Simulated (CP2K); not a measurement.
Crystal: TiP.

```xyz
2
Lattice="3.9249 0.0000 0.0000 1.9624 3.3990 0.0000 1.9624 1.1330 3.2046" Properties=species:S:1:pos:R:3 pbc="T T T"
Ti    3.9249    2.2660    1.6023
P     1.9624    1.1330    0.8012
```

The cell was built by a generator and needn't be a form met in nature.

Base run:

| Item | Value |
| --- | --- |
| Program | CP2K 2026.2 |
| Functional | optB88-vdW |
| Potentials or basis | POTENTIAL_UZH Ti GTH-PBE-q12, P GTH-PBE-q5; TZVP-MOLOPT-PBE-GTH basis |
| Density cutoff | 9184 eV |
| k mesh | 8 × 8 × 8 |
| Occupations | fermi-dirac, width 0.05 eV |
| Spin | no spin polarisation |

Its results: band gap on the k mesh none (metal or under the smearing width); pressure 0.2 GPa.

**Question.** After a change of settings the same cell gave: band gap on the k mesh none (metal or under the smearing width); pressure 3.7 GPa. Which change was it?
A. functional from optB88-vdW to LDA
B. functional from optB88-vdW to PBEsol
C. functional from optB88-vdW to vdW-DF-cx
D. functional from optB88-vdW to BLYP

**Answer.** D.

Caveats: the potentials were made for another functional, which shifts forces and pressure; the basis of atomic orbitals isn't converged, which shifts pressures, moduli and gaps.

Run times: 7 timed runs behind this (inputs of 2 atoms) needed 31 s to 1.7 min of wall time each (median 35 s), on one thread of AMD EPYC 9R45 (Zen 5). Among them: PBE single point, 31 s; LDA band structure, 35 s; optB88-vdW single point, 35 s; vdW-DF-cx single point, 38 s. This isn't a like-for-like benchmark. The hosts were shared, so the times are rough.
